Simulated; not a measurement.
**Two states of YbFe2**

```
CELL_PARAMETERS angstrom
0.02478 3.69277 3.69942
3.58269 0.06700 3.65719
3.69461 3.76246 -0.04491
ATOMIC_POSITIONS crystal
Yb 0.99242 0.01228 0.98862
Yb 0.24527 0.24995 0.24897
Fe 0.62342 0.62850 0.62626
Fe 0.12450 0.63315 0.62608
Fe 0.62672 0.62446 0.12267
Fe 0.62841 0.12288 0.62347
```

The numbers come from plane-wave PAW DFT: PBE, 420 eV, 4×4×4 (shifted by 0.5, 0.5, 0.5 steps) k points, fermi-dirac occupations (width 0.1 eV). Nothing was relaxed.

State A: Fe3 up, Fe4 up, Fe5 up, Fe6 up (collinear spin). State B: Fe3 up, Fe4 down, Fe5 down, Fe6 down (collinear spin).

Problem. Compare the two self-consistent states.

Solution. State A is lower by 56.7 meV an atom at zero smearing; in free energy at this smearing B lies +58.1 meV an atom from A.

```json
{"state": "A", "free energy (meV/atom)": "0.0", "largest moment in a small sphere (μB)": "2.23", "net moment (μB/cell)": "8.55", "gap on mesh (eV)": "metal", "pressure (GPa)": "-3.6", "largest force (eV/Å)": "0.31"}
{"state": "B", "free energy (meV/atom)": "58.1", "largest moment in a small sphere (μB)": "2.02", "net moment (μB/cell)": "3.72", "gap on mesh (eV)": "metal", "pressure (GPa)": "-4.9", "largest force (eV/Å)": "0.29"}
```

Origin: a strained cell with displaced atoms, so it need not be a known compound. Caveats: the k mesh is coarse if the cell is a metal; f shells without a U or exact exchange are poorly placed.

Run times: of two timed runs behind this (inputs of 6 atoms), the shorter took 3.4 min of wall time and the longer 3.7 min, on one thread (processor not recorded). The program was a development build.
